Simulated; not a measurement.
# How the conductance of Mg/AlN/Mg changes with thickness, part 4 of 6

Aim: the conductance of Mg/AlN/Mg junctions as the barrier thickens. Both electrodes are Mg hcp(0001); the barrier is AlN zinc blende(111) (whole bilayers). In the first transport cell, after relaxation, the nearest pair of electrode and barrier is Mg–N at 2.06 Å, along the normal, at the lower face and Mg–Al at 3.20 Å, at a slant, at the upper one. All share a net of side 3.19 Å, which strains the lower electrode by +0.0 % and the barrier by +2.5 %, against typed lattice constants near PBE's. The first steps treat the bulk electrodes alone.

PBE DFT, plane waves, PAW files (the session's first sound run).

So far, transmission at the Fermi level (a spin, zone mean): step 4 (transmission over a wide range of energy) 0.00868. Also channels of the lower lead: step 4 0.840.

### Step 5. Conductance, atomic planes in the barrier 4, gap between the electrodes 7.78 Å

Level of this step: PBE DFT, plane waves, PAW files; ballistic transmission by layer matching between semi-infinite leads.

System of this step: Mg/AlN/Mg. The cell holds 26 atoms: 22 Mg, 2 N and 2 Al. Cell: a = 3.190 Å, b = 3.190 Å, c = 73.379 Å, α = 90.0°, β = 90.0°, γ = 120.0°. Regions: left electrode, 11 atoms (11 Mg); barrier, 4 atoms (2 N and 2 Al); right electrode, 11 atoms (11 Mg). Vacuum lies along c.

The conductance needs T(E) within ten thermal energies of the Fermi level, on steps under 1.5 kT, and a finer mesh (30×30), since the current can rest on few wavevectors.

The input, input.yaml:

```yaml
crystal:
  lattice:
    - [3.19, 0.0, 0.0]
    - [-1.595, 2.7626210381, 0.0]
    - [0.0, 0.0, 73.3793173765]
  atoms:
    - { symbol: Mg, position: [0.0, 0.0, 0.0953947277] }
    - { symbol: Mg, position: [0.33333333, 0.66666667, 0.1306195099] }
    - { symbol: Mg, position: [0.0, 0.0, 0.165844292] }
    - { symbol: Mg, position: [0.33333333, 0.66666667, 0.2010690742] }
    - { symbol: Mg, position: [0.0, 0.0, 0.2362938563] }
    - { symbol: Mg, position: [0.33333333, 0.66666667, 0.2715186385] }
    - { symbol: Mg, position: [0.0, 0.0, 0.3067434206] }
    - { symbol: Mg, position: [0.33333333, 0.66666667, 0.3419682028] }
    - { symbol: Mg, position: [0.0, 0.0, 0.3771929849] }
    - { symbol: Mg, position: [0.33333333, 0.66666667, 0.4124177671] }
    - { symbol: Mg, position: [0.0, 0.0, 0.4460840152] }
    - { symbol: "N", position: [0.0, 0.0, 0.474140566] }
    - { symbol: Al, position: [0.33333333, 0.66666667, 0.4816113064] }
    - { symbol: "N", position: [0.33333333, 0.66666667, 0.5081631424] }
    - { symbol: Al, position: [0.66666667, 0.33333333, 0.5163637226] }
    - { symbol: Mg, position: [0.0, 0.0, 0.5520549627] }
    - { symbol: Mg, position: [0.33333333, 0.66666667, 0.5875822329] }
    - { symbol: Mg, position: [0.0, 0.0, 0.6228070151] }
    - { symbol: Mg, position: [0.33333333, 0.66666667, 0.6580317972] }
    - { symbol: Mg, position: [0.0, 0.0, 0.6932565794] }
    - { symbol: Mg, position: [0.33333333, 0.66666667, 0.7284813615] }
    - { symbol: Mg, position: [0.0, 0.0, 0.7637061437] }
    - { symbol: Mg, position: [0.33333333, 0.66666667, 0.7989309258] }
    - { symbol: Mg, position: [0.0, 0.0, 0.834155708] }
    - { symbol: Mg, position: [0.33333333, 0.66666667, 0.8693804901] }
    - { symbol: Mg, position: [0.0, 0.0, 0.9046052723] }
kpoints:
  mp_grid: { grid: [12, 12, 1] }
scf:
  occupations: { method: fermi_dirac, width: 0.1 }
  max_iter: 150
hamiltonian:
  xc: pbe
output:
  transmission:
    kmesh: [30, 30]
    e_range: [-0.26, 0.27]
    de: 0.0375
    leads: [[4, 6], [20, 22]]
```

The run is started by

```
$ dft run input.yaml --threads 4 --pin off --max-ram 12288MiB --backend cpu --events-out ev --progress --plain --runs-dir out
```

Numbers of over 12 decimals in the logs are rounded to 6 here.

Log:

```text
[...]
Crystal: 26 atoms, lattice volume = 646.674 Å³
Basis set: ecut = 420 eV, 12773 PW (Γ)
Bands: 144, of which v1, the nominal top of the filled ones, is band 118 counted from 1 (117 counted from 0)
Symmetry: 6 space group operations
[...]
k-points: 19 of 144 (time reversal used)
[...]
SCF iter   1: F=—  HF=-44170.389438 eV  |F-HF|=—  |Δ(HF+E_count)|=         —  Δρ=1.34e-3  dr2=1.56e0  ethr=1.77e-3  ⟨swp⟩=9.7  Hψ=12221  notcnv=0  defer=85
[...]
SCF iter   8: F=-44170.381366 eV  HF=-44170.381366 eV  |F-HF|=1.16e-8  |Δ(HF+E_count)|=   7.95e-9  Δρ=7.20e-7  dr2=1.99e-8  ethr=4.24e-11  ⟨swp⟩=15.2  Hψ=9834  notcnv=0
SCF 1 converged in 8 iterations: F = -44170.381366 eV  dr2 = 1.99e-8
[...]
transmission: 509 of 5005 steps passed
transmission: 1004 of 5005 steps passed
[...]
transmission: 5005 of 5005 steps passed
SCF converged after 8 iterations
Free energy (F): -44170.381366 eV
[...]
Internal energy: -44170.033859 eV  (E = F + TS)
E sigma→0 (E₀):  -44170.207613 eV
Entropy (-TS):   -0.347507 eV (-13.366 meV/atom)
Fermi energy:    4.423034 eV
[...]
--- Band table (eV; the first three rows and the last of 19) ---
  k-point 0: bands = [... 114 lower, 2.3674, 2.3674, 2.4253, 2.7760, 2.9982, 3.7167, 4.0436, 4.6202, ... 22 higher]
  k-point 1: bands = [... 114 lower, 2.1287, 2.3190, 2.5843, 2.9116, 3.1308, 3.8590, 4.1721, 4.7620, ... 22 higher]
  k-point 2: bands = [... 114 lower, 2.1856, 2.4787, 2.9273, 3.2906, 3.4815, 4.2334, 4.5354, 5.1384, ... 22 higher]
  k-point 18: bands = [... 114 lower, 4.2812, 4.3495, 4.3554, 4.4258, 4.4278, 4.4341, 4.5453, 4.5527, ... 22 higher]
--- Transmission ---
  basis      : 85 plane waves across, 55 finite elements along
  points     : 91, standing for a mesh of 30 x 30
  filling    : by the input's occupations and mesh, since the crystals that have channels conduct as metals do. If one of these is a semiconductor, that mesh has misplaced its level
[...]
filled         : 41.2 meV under the level at which it is neutral
    channels       : 8.877778e-1 a spin
    conductance    : 7.6496e14 S/m² at 300 K; may be off by some 0.0 % by where its bands' edges are placed, 7.2 % from the k-mesh, 2.0 % from the distance to neutral
    slowest decay  : 0.0150 /Å at (0.3000, 0.0000)
[...]
filled         : 34.5 meV under the level at which it is neutral
    channels       : 8.877778e-1 a spin
[...]
slowest decay  : 0.0161 /Å at (0.3000, 0.0000)
  junction   : crystal 0 to crystal 1, 19.33 to 50.28 Å
    transmission   : 4.927774e-2 a spin
    conductance    : 4.3109e13 S/m² at 300 K (4.3214e13 on every other point, 4.3088e13 on every other energy)
    error estimate : 0.1 % from the energy spacing and 0.5 % from band edges of the leads and from resonances (wavevectors taken as independent; lower de), 5.1 % from the k-mesh, 5.3 % from the steps of its leads' Hamiltonians or their offsets (lay more layers), 1.1 % from the distance to neutral
    resistance     : 2.1893e-2 Ω µm² beyond half of each lead's own
```

The job ended after 3 min (4 threads of Arm Neoverse V1, shared host; peak memory 2.6 GiB).

Numbers from this step:

```yaml
free_energy: -44170.3814 eV
fermi_energy: 4.423 eV
transmission_at_the_fermi_level_a_spin_zone_mean: 0.04928
channels_of_the_lower_lead: 0.8878
channels_of_the_upper_lead: 0.8878
ballistic_conductance_of_the_lower_lead: 7.65e14 S/m²
potential_step_in_the_upper_lead: 18.1 meV
ballistic_conductance_of_the_upper_lead: 7.68e14 S/m²
junction_conductance: 4.31e13 S/m²
error_estimates_by_source_in_the_log_s_order: 0.1, 0.5, 5.1, 5.3, 1.1 %
resistance_area_product_beyond_the_leads: 0.02189 Ω um²
```

One spin. Table of transmission, zone mean by energy, zero at the Fermi level:

```csv
energy (eV),"transmission, zone mean"
-0.260,0.0476
-0.223,0.0484
-0.185,0.0489
-0.147,0.0487
-0.110,0.0492
-0.072,0.0478
-0.035,0.0483
0.003,0.0493
0.040,0.0498
0.077,0.0496
0.115,0.0498
0.152,0.0499
0.190,0.0499
0.228,0.0509
0.265,0.0506
```

One spin. Table of open channels, zone mean by energy, zero at the Fermi level:

```csv
energy (eV),lower lead,upper lead
-0.260,0.828,0.854
-0.223,0.854,0.854
-0.185,0.874,0.894
-0.147,0.881,0.854
-0.110,0.841,0.841
-0.072,0.854,0.854
-0.035,0.821,0.814
0.003,0.888,0.888
0.040,0.888,0.888
0.077,0.914,0.901
0.115,0.894,0.921
0.152,0.948,0.974
0.190,0.974,0.974
0.228,0.983,0.983
0.265,0.983,0.997
```

Transmission over k1 and k2. At 0.0025 eV from the Fermi level.

Ten even steps from '0' (0.000) to '9' (0.431), each cell a mean:
```
211001100001001121100000000011
100011100000101000100000000000
000121000000001110000000000000
011110000000000011110000010000
000000000000000000000000000000
000000000111111000000000000000
000000001122222110000000000000
010000001223444321100000110000
001100001234566643210000010011
100210001234688875321000011012
210010000124579997532100012012
221011000012467998643110001201
111001000001245677643210000110
000001100000123445443210000011
000000000000001222222110000000
000000000000000111111100000000
000000000000000000000000000000
000001000001110000000000001111
000001000000002110000000011200
000000000000000011100000112000
111000000000111100110000110011
221000000000012221000000000012
```
Columns: k1 (b1) from -0.5 to 0.467; rows upwards: k2 (b2) from -0.5 to 0.467.

G = 4.3e13 S/m² (1/G = 0.0232 Ω µm²). The largest error estimate is 5.3 %, from the leads' potential steps. In the worse lead the potential repeats within 25.2 meV, which the program flags as too much for a lead, so G carries that doubt. By hand, Landauer's formula with T at one energy: G = (e²/h) ΣT / A = 3.874e-5 S × 0.0986 / 8.813 Å² = 4.3e13 S/m², with T summed over both spins. The printed value averages T over the Fermi window and is 1.00 times this.

### Step 6. Conductance, 28 atoms

System of this step: Mg/AlN/Mg. The cell holds 28 atoms: 22 Mg, 3 N and 3 Al. Its edges and angles: a = 3.190 Å, b = 3.190 Å, c = 75.893 Å, α = 90.0°, β = 90.0°, γ = 120.0°. Regions: left electrode, 11 atoms (11 Mg); barrier, 6 atoms (3 N and 3 Al); right electrode, 11 atoms (11 Mg). Vacuum lies along c.

Barrier layers are added or taken out in the middle, and the relaxed faces stay.

The input, input.yaml:

```yaml
crystal:
  lattice:
    - [3.19, 0.0, 0.0]
    - [-1.595, 2.7626210381, 0.0]
    - [0.0, 0.0, 75.8930653116]
  atoms:
    - { symbol: Mg, position: [0.0, 0.0, 0.0922350411] }
    - { symbol: Mg, position: [0.33333333, 0.66666667, 0.1262930998] }
    - { symbol: Mg, position: [0.0, 0.0, 0.1603511584] }
    - { symbol: Mg, position: [0.33333333, 0.66666667, 0.1944092171] }
    - { symbol: Mg, position: [0.0, 0.0, 0.2284672757] }
    - { symbol: Mg, position: [0.33333333, 0.66666667, 0.2625253344] }
    - { symbol: Mg, position: [0.0, 0.0, 0.296583393] }
    - { symbol: Mg, position: [0.33333333, 0.66666667, 0.3306414517] }
    - { symbol: Mg, position: [0.0, 0.0, 0.3646995103] }
    - { symbol: Mg, position: [0.33333333, 0.66666667, 0.3987575689] }
    - { symbol: Mg, position: [0.0, 0.0, 0.4313087157] }
    - { symbol: "N", position: [0.0, 0.0, 0.4584359708] }
    - { symbol: Al, position: [0.33333333, 0.66666667, 0.4656592636] }
    - { symbol: "N", position: [0.33333333, 0.66666667, 0.4913316435] }
    - { symbol: Al, position: [0.66666667, 0.33333333, 0.4987885139] }
    - { symbol: "N", position: [0.66666667, 0.33333333, 0.5244538783] }
    - { symbol: Al, position: [0.0, 0.0, 0.532382837] }
    - { symbol: Mg, position: [0.33333333, 0.66666667, 0.5668919035] }
    - { symbol: Mg, position: [0.66666667, 0.33333333, 0.6012424311] }
    - { symbol: Mg, position: [0.33333333, 0.66666667, 0.6353004897] }
    - { symbol: Mg, position: [0.66666667, 0.33333333, 0.6693585483] }
    - { symbol: Mg, position: [0.33333333, 0.66666667, 0.703416607] }
    - { symbol: Mg, position: [0.66666667, 0.33333333, 0.7374746656] }
    - { symbol: Mg, position: [0.33333333, 0.66666667, 0.7715327243] }
    - { symbol: Mg, position: [0.66666667, 0.33333333, 0.8055907829] }
    - { symbol: Mg, position: [0.33333333, 0.66666667, 0.8396488416] }
    - { symbol: Mg, position: [0.66666667, 0.33333333, 0.8737069002] }
    - { symbol: Mg, position: [0.33333333, 0.66666667, 0.9077649589] }
kpoints:
  mp_grid: { grid: [12, 12, 1] }
scf:
  occupations: { method: fermi_dirac, width: 0.1 }
  max_iter: 150
hamiltonian:
  xc: pbe
output:
  transmission:
    kmesh: [30, 30]
    e_range: [-0.26, 0.27]
    de: 0.0375
    leads: [[4, 6], [22, 24]]
```

Log:

```text
[...]
Crystal: 28 atoms, lattice volume = 668.827 Å³
Basis set: ecut = 420 eV, 13201 PW (Γ)
Bands: 150, of which v1, the nominal top of the filled ones, is band 122 counted from 1 (121 counted from 0)
Symmetry: 6 space group operations
[...]
k-points: 19 of 144 (time reversal used)
[...]
SCF iter   1: F=—  HF=-45094.541288 eV  |F-HF|=—  |Δ(HF+E_count)|=         —  Δρ=1.57e-3  dr2=4.02e0  ethr=1.77e-3  ⟨swp⟩=9.4  Hψ=12698  notcnv=0  defer=118
[...]
SCF iter   8: F=-45094.525924 eV  HF=-45094.525924 eV  |F-HF|=2.33e-8  |Δ(HF+E_count)|=   7.95e-9  Δρ=1.36e-6  dr2=4.83e-8  ethr=4.10e-11  ⟨swp⟩=15.4  Hψ=11186  notcnv=0
SCF 1 converged in 8 iterations: F = -45094.525924 eV  dr2 = 4.83e-8
[...]
transmission: 536 of 5278 steps passed
transmission: 1058 of 5278 steps passed
[...]
transmission: 5278 of 5278 steps passed
SCF converged after 8 iterations
Free energy (F): -45094.525924 eV
[...]
Internal energy: -45094.178121 eV  (E = F + TS)
E sigma→0 (E₀):  -45094.352023 eV
Entropy (-TS):   -0.347803 eV (-12.422 meV/atom)
Fermi energy:    4.548479 eV
[...]
--- Band table (eV; the first three rows and the last of 19) ---
  k-point 0: bands = [... 118 lower, 2.5869, 2.6402, 2.6402, 2.9265, 3.1305, 3.8798, 4.1534, 4.7688, ... 24 higher]
  k-point 1: bands = [... 118 lower, 2.3677, 2.5992, 2.7353, 3.0584, 3.2555, 4.0156, 4.2828, 4.9083, ... 24 higher]
  k-point 2: bands = [... 118 lower, 2.4832, 2.6685, 3.0478, 3.4278, 3.5971, 4.3778, 4.6493, 5.2776, ... 24 higher]
  k-point 18: bands = [... 118 lower, 4.4055, 4.4763, 4.4789, 4.5527, 4.5553, 4.5577, 4.6703, 4.6778, ... 24 higher]
--- Transmission ---
  basis      : 85 plane waves across, 58 finite elements along
  points     : 91, standing for a mesh of 30 x 30
[...]
filled         : 40.9 meV under the level at which it is neutral
    channels       : 8.877778e-1 a spin
[...]
slowest decay  : 0.0151 /Å at (0.3000, 0.0000)
[...]
filled         : 34.2 meV under the level at which it is neutral
    channels       : 8.877778e-1 a spin
[...]
slowest decay  : 0.0161 /Å at (0.3000, 0.0000)
  junction   : crystal 0 to crystal 1, 19.33 to 52.79 Å
    transmission   : 9.004581e-3 a spin
[...]
resistance     : 1.2522e-1 Ω µm² beyond half of each lead's own
```

Elapsed: 3.3 min, on 4 threads; peak memory 2.8 GiB.

This step gave:

| Quantity | Value |
| --- | --- |
| free energy | -45094.5259 eV |
| Fermi energy | 4.548 eV |
| transmission at the Fermi level (a spin, zone mean) | 0.009005 |
| potential step in the upper lead | 16.8 meV |
| junction conductance | 7.90e12 S/m² |
| error estimates by source, in the log's order | 0, 1.8, 4.3, 4.8, 0 % |
| resistance-area product beyond the leads | 0.1252 Ω um² |

One spin. Table of transmission, zone mean by energy, zero at the Fermi level:

```csv
energy (eV),"transmission, zone mean"
-0.260,0.00935
-0.223,0.00933
-0.185,0.00923
-0.147,0.00918
-0.110,0.00908
-0.072,0.00903
-0.035,0.00900
0.003,0.00900
0.040,0.00898
0.077,0.00899
0.115,0.00901
0.152,0.00904
0.190,0.00914
0.228,0.00923
0.265,0.00921
```

One spin. The open channels, zone mean by energy, zero at the Fermi level:

```csv
energy (eV),lower lead,upper lead
-0.260,0.828,0.854
-0.223,0.854,0.854
-0.185,0.874,0.894
-0.147,0.868,0.854
-0.110,0.841,0.841
-0.072,0.854,0.854
-0.035,0.821,0.814
0.003,0.888,0.888
0.040,0.888,0.888
0.077,0.914,0.901
0.115,0.894,0.921
0.152,0.948,0.974
0.190,0.974,0.974
0.228,0.983,0.983
0.265,0.983,0.997
```

Transmission over k1 and k2. At 0.0025 eV from the Fermi level.

Values, 12 rows by 16 columns, each cell a mean:
```
0.012 0.005 0.001 0.002 0.001 0.001 0.002 0.003 0.010 0.010 0.004 0.001 0.005 0.002 0.001 0.008
0.001 0.001 0.005 0.005 0.001 0.000 0.002 0.005 0.004 0.002 0.001 0.000 0.001 0.005 0.001 0.000
0.002 0.002 0.004 0.001 0.002 0.002 0.002 0.003 0.002 0.003 0.002 0.002 0.006 0.004 0.003 0.006
0.002 0.001 0.000 0.001 0.005 0.011 0.015 0.014 0.009 0.003 0.000 0.000 0.002 0.001 0.000 0.001
0.003 0.002 0.002 0.001 0.005 0.021 0.050 0.069 0.050 0.020 0.005 0.001 0.002 0.002 0.003 0.008
0.014 0.003 0.005 0.002 0.006 0.019 0.060 0.126 0.135 0.069 0.023 0.007 0.002 0.005 0.002 0.013
0.013 0.008 0.002 0.005 0.002 0.007 0.024 0.070 0.116 0.091 0.040 0.012 0.003 0.003 0.004 0.003
0.002 0.004 0.001 0.002 0.001 0.000 0.004 0.017 0.035 0.041 0.028 0.011 0.002 0.000 0.002 0.001
0.003 0.001 0.000 0.004 0.002 0.001 0.001 0.003 0.006 0.007 0.007 0.006 0.003 0.001 0.001 0.001
0.003 0.004 0.005 0.006 0.003 0.001 0.003 0.005 0.003 0.001 0.000 0.001 0.001 0.005 0.004 0.002
0.004 0.001 0.001 0.005 0.000 0.001 0.003 0.003 0.003 0.004 0.002 0.000 0.002 0.004 0.002 0.002
0.015 0.008 0.000 0.004 0.004 0.001 0.006 0.014 0.013 0.005 0.001 0.002 0.002 0.001 0.002 0.013
```
Columns: k1 (b1) from -0.5 to 0.467; rows upwards: k2 (b2) from -0.5 to 0.467.

G = 7.9e12 S/m² (1/G = 0.127 Ω µm²), 0.18 times the step before of this kind. The largest error estimate is 4.8 %, from the leads' potential steps. In the worse lead the potential repeats within 25.2 meV, which the program flags as too much for a lead, so G carries that doubt.

### Step 7. Conductance, atomic planes in the barrier 8, gap between the electrodes 12.8 Å

System of this step: Mg/AlN/Mg. The cell holds 30 atoms: 22 Mg, 4 N and 4 Al. Its edges and angles: a = 3.190 Å, b = 3.190 Å, c = 78.407 Å, α = 90.0°, β = 90.0°, γ = 120.0°. Regions: left electrode, 11 atoms (11 Mg); barrier, 8 atoms (4 N and 4 Al); right electrode, 11 atoms (11 Mg). Vacuum lies along c.

Barrier layers are added or taken out in the middle, and the relaxed faces stay.

The input, input.yaml:

```yaml
crystal:
  lattice:
    - [3.19, 0.0, 0.0]
    - [-1.595, 2.7626210381, 0.0]
    - [0.0, 0.0, 78.4068132468]
  atoms:
    - { symbol: Mg, position: [0.0, 0.0, 0.0892779557] }
    - { symbol: Mg, position: [0.33333333, 0.66666667, 0.1222441019] }
    - { symbol: Mg, position: [0.0, 0.0, 0.1552102481] }
    - { symbol: Mg, position: [0.33333333, 0.66666667, 0.1881763943] }
    - { symbol: Mg, position: [0.0, 0.0, 0.2211425405] }
    - { symbol: Mg, position: [0.33333333, 0.66666667, 0.2541086868] }
    - { symbol: Mg, position: [0.0, 0.0, 0.287074833] }
    - { symbol: Mg, position: [0.33333333, 0.66666667, 0.3200409792] }
    - { symbol: Mg, position: [0.0, 0.0, 0.3530071254] }
    - { symbol: Mg, position: [0.33333333, 0.66666667, 0.3859732716] }
    - { symbol: Mg, position: [0.0, 0.0, 0.417480818] }
    - { symbol: "N", position: [0.0, 0.0, 0.4437383645] }
    - { symbol: Al, position: [0.33333333, 0.66666667, 0.4507300762] }
    - { symbol: "N", position: [0.33333333, 0.66666667, 0.4755793912] }
    - { symbol: Al, position: [0.66666667, 0.33333333, 0.4827971919] }
    - { symbol: "N", position: [0.66666667, 0.33333333, 0.5076397164] }
    - { symbol: Al, position: [0.0, 0.0, 0.5148575172] }
    - { symbol: "N", position: [0.0, 0.0, 0.5397000417] }
    - { symbol: Al, position: [0.33333333, 0.66666667, 0.5473747953] }
    - { symbol: Mg, position: [0.66666667, 0.33333333, 0.5807774899] }
    - { symbol: Mg, position: [0.0, 0.0, 0.6140267284] }
    - { symbol: Mg, position: [0.66666667, 0.33333333, 0.6469928746] }
    - { symbol: Mg, position: [0.0, 0.0, 0.6799590208] }
    - { symbol: Mg, position: [0.66666667, 0.33333333, 0.712925167] }
    - { symbol: Mg, position: [0.0, 0.0, 0.7458913132] }
    - { symbol: Mg, position: [0.66666667, 0.33333333, 0.7788574595] }
    - { symbol: Mg, position: [0.0, 0.0, 0.8118236057] }
    - { symbol: Mg, position: [0.66666667, 0.33333333, 0.8447897519] }
    - { symbol: Mg, position: [0.0, 0.0, 0.8777558981] }
    - { symbol: Mg, position: [0.66666667, 0.33333333, 0.9107220443] }
kpoints:
  mp_grid: { grid: [12, 12, 1] }
scf:
  occupations: { method: fermi_dirac, width: 0.1 }
  max_iter: 150
hamiltonian:
  xc: pbe
output:
  transmission:
    kmesh: [30, 30]
    e_range: [-0.26, 0.27]
    de: 0.0375
    leads: [[4, 6], [24, 26]]
```

Log:

```text
[...]
Crystal: 30 atoms, lattice volume = 690.981 Å³
Basis set: ecut = 420 eV, 13643 PW (Γ)
Bands: 156, of which v1, the nominal top of the filled ones, is band 126 counted from 1 (125 counted from 0)
Symmetry: 6 space group operations
[...]
k-points: 19 of 144 (time reversal used)
[...]
channels       : 8.877778e-1 a spin
[...]
slowest decay  : 0.0151 /Å at (0.3000, 0.0000)
[...]
filled         : 34.1 meV under the level at which it is neutral
    channels       : 8.877778e-1 a spin
[...]
slowest decay  : 0.0162 /Å at (0.3000, 0.0000)
  junction   : crystal 0 to crystal 1, 19.33 to 55.30 Å
    transmission   : 1.883261e-3 a spin
[...]
resistance     : 6.0241e-1 Ω µm² beyond half of each lead's own
[key lines of the parts left out:]
SCF converged after 9 iterations
Free energy (F): -46018.684109 eV
Fermi energy:    4.666109 eV
```

The job ended after 3.8 min (4 threads; peak memory 3 GiB).

One spin. Table of transmission, zone mean by energy, zero at the Fermi level:

```csv
energy (eV),"transmission, zone mean"
-0.260,0.00199
-0.223,0.00198
-0.185,0.00196
-0.147,0.00193
-0.110,0.00191
-0.072,0.00188
-0.035,0.00186
0.003,0.00188
0.040,0.00188
0.077,0.00188
0.115,0.00189
0.152,0.00190
0.190,0.00191
0.228,0.00193
0.265,0.00194
```

G = 1.7e12 S/m² (1/G = 0.604 Ω µm²), 0.21 times the step before of this kind. Apart from band edges and resonances, the largest error estimate is 6.2 %, from the mesh across the current. For edges and narrow resonances that could lie between the energies solved the program puts 25 %, while dropping every other energy moves G by 0.1 %. In the worse lead the potential repeats within 25.2 meV, which the program flags as too much for a lead, so G carries that doubt.

(Continued in part 5 of 6.)

[Logs are printed without paths, hosts, clocks, repeated set-up lines and the standing remarks that a program may print on its own settings, such as how far it seeks lower states.]

[Hosts, paths, dates, database ids (printed as entryN), source tags and the programs' standing remarks are cut or masked in the printed files.]
